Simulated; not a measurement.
# CdHgTe2: the cost of one run

Program: an electronic-structure code. Level of theory: reference: DFT, PBE, plane waves, PAW. These are calculated values, not measurements.

1 further run of the same task is left out (for a known fault of the program).

## (1) The starting structure

The structure is tetragonal, space group P-4m2 (No. 115). Conventional cell: a = 4.648 Å, b = 4.648 Å, c = 6.549 Å, α = 90.00°, β = 90.00°, γ = 90.00°. Around Cd (site symmetry -4m2) lie 4 Te at 2.84 Å. Te (site symmetry 2mm) is surrounded by 2 Cd at 2.84 Å and 2 Hg at 2.85 Å. Hg (site symmetry -4m2) is surrounded by 4 Te at 2.85 Å.

Coordinates:

```cif
data_structure
_symmetry_space_group_name_H-M 'P 1'
_symmetry_Int_Tables_number 1
_cell_length_a 4.6483
_cell_length_b 4.6483
_cell_length_c 6.5495
_cell_angle_alpha 90.000
_cell_angle_beta 90.000
_cell_angle_gamma 90.000
_cell_volume 141.51
loop_
_atom_site_label
_atom_site_type_symbol
_atom_site_fract_x
_atom_site_fract_y
_atom_site_fract_z
_atom_site_occupancy
Cd1 Cd 0.00000 0.00000 0.00000 1
Te1 Te 0.00000 0.50000 0.24886 1
Hg1 Hg 0.50000 0.50000 0.50000 1
Te2 Te 0.50000 0.00000 0.75114 1
```

## (2) Baseline

Contents of input.yaml:

```yaml
crystal:
  lattice:
    - [4.6483207043, 0.0, 0.0]
    - [0.0, 4.6483207043, 0.0]
    - [0.0, 0.0, 6.5494635341]
  atoms:
    - { symbol: Cd, position: [0.0, 0.0, 0.0] }
    - { symbol: Te, position: [0.0, 0.5, 0.2488625337] }
    - { symbol: Hg, position: [0.5, 0.5, 0.5] }
    - { symbol: Te, position: [0.5, 0.0, 0.7511374663] }
kpoints:
  mp_grid: { grid: [4, 4, 4] }
hamiltonian:
  xc: pbe
scf:
  occupations: { method: fermi_dirac, width: 0.02 }
  n_extra_bands: 5
output:
  forces: true
  stress: true
  eigenvalues: true
```

Launch:

```sh
> dft run input.yaml --threads 4 --pin off --max-ram 3686MiB --backend cpu --events-out ev --progress --plain --runs-dir out
```

What time and memory should one allow on 4 threads of Arm Neoverse N1, shared host?

About 4.1 s, with a peak of 0.46 GiB.
